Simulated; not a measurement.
## SiB4W: competing structures

All numbers below come from DFT PBE, scalar-relativistic, plane waves, PAW. All cells share a 420 eV cutoff and Γ-centred k meshes spaced at most about 0.3 Å⁻¹ (about 0.25 or finer for metals, 2π included). No spin polarisation.

Energies over the elements count from the elements' standard structures at the same level, with no fitted energy shifts.

These are static total energies at zero pressure. Only the structures computed here compete, so a lower one can exist. These runs have no spin–orbit coupling, which can matter for W.

Invented guesses were relaxed alike, and ends that match in structure were merged. ΔE counts from the first row. Coordination counts B or Si atoms around W (for each partner element, those within 1.25 times its shortest distance or 1.15 times the sum of covalent radii, where it is the nearest in units of that sum or under 1.3; a plus sign parts groups by distance over the sum of covalent radii). The ends were matched against large subsets of the Crystallography Open Database and the Materials Project, so a missing match doesn't prove that a structure is unreported.

| # | reached from | type and space group | atoms | Å³/atom | coordination | ΔE (meV/atom) | gap on mesh (eV) | in databases |
| --- | --- | --- | --- | --- | --- | --- | --- | --- |
| 1 | TiCrB4 type (P6/mmm) | P6/mmm (No. 191) | 6 | 9.1 | W 12+2 | 0 | 0.00 | no match |
| 2 | NaHoF4 type (P4/mmm) | P4/mmm (No. 123) | 6 | 9.5 | W 8 | 173 | 0.00 | no match |
| 3 | Be4AlCu type (F-43m) | F-43m (No. 216) | 6 | 8.7 | W 16 | 425 | 0.00 | no match |
| 4 | random cell | P4/mmm (No. 123) | 6 | 10.1 | W 10 | 655 | 0.00 | no match |
| 5 | random cell | P6/mmm (No. 191) | 6 | 9.8 | W 2+12 | 790 | 0.00 | no match |
| 6 | random cell | F-43m (No. 216) | 6 | 15.5 | W 4 | 990 | 0.00 | no match |
| 7 | random cell | P4/mmm (No. 123) | 6 | 14.0 | W 6 | 1263 | 0.00 | no match |

The lowest: Space group P6/mmm (No. 191), hexagonal, a = 2.997 Å, c = 6.995 Å. Around Si lie 12 B at 2.48 Å; B has 3 B at 1.73 Å, 3 W at 2.44 Å and 3 Si at 2.48 Å; around W lie 12 B at 2.44 Å. Its energy over the elements is +0.21 eV/atom. A positive value: parting into the elements would lower its energy. An observed structure of this formula, if there is one, may be missing.

```
Si B W
1.0
     2.99710    0.00000    0.00000
    -1.49855    2.59557    0.00000
     0.00000    0.00000    6.99452
Si B W
1 4 1
Direct
  0.00000 0.00000 0.50000
  0.33333 0.66667 0.75482
  0.33333 0.66667 0.24518
  0.66667 0.33333 0.75482
  0.66667 0.33333 0.24518
  0.00000 0.00000 0.00000
```

The second: Space group P4/mmm (No. 123), tetragonal, a = 2.926 Å, c = 6.641 Å. Around Si lie 8 B at 2.16 Å; B has 4 B at 2.07 Å, 2 Si at 2.16 Å and 2 W at 2.27 Å; W has 8 B at 2.27 Å and 4 W at 2.93 Å. Counting B or Si atoms around W, the first has W 12+2 and the second has W 8. The first holds B–B nets (shortest 1.73 Å); in the second the shortest B–B distance is 2.07 Å, near bonding range too. Cells relaxed within their symmetry can be saddle points.

```cif
data_structure
_symmetry_space_group_name_H-M 'P 1'
_symmetry_Int_Tables_number 1
_cell_length_a 2.9262
_cell_length_b 2.9262
_cell_length_c 6.6412
_cell_angle_alpha 90.000
_cell_angle_beta 90.000
_cell_angle_gamma 90.000
_cell_volume 56.87
loop_
_atom_site_label
_atom_site_type_symbol
_atom_site_fract_x
_atom_site_fract_y
_atom_site_fract_z
_atom_site_occupancy
Si1 Si 0.50000 0.50000 0.50000 1
B1 B 0.50000 0.00000 0.73859 1
B2 B 0.00000 0.50000 0.26141 1
B3 B 0.50000 0.00000 0.26141 1
B4 B 0.00000 0.50000 0.73859 1
W1 W 0.00000 0.00000 0.00000 1
```

Some candidate types were left out of the draw beforehand, so a known form may be missing.
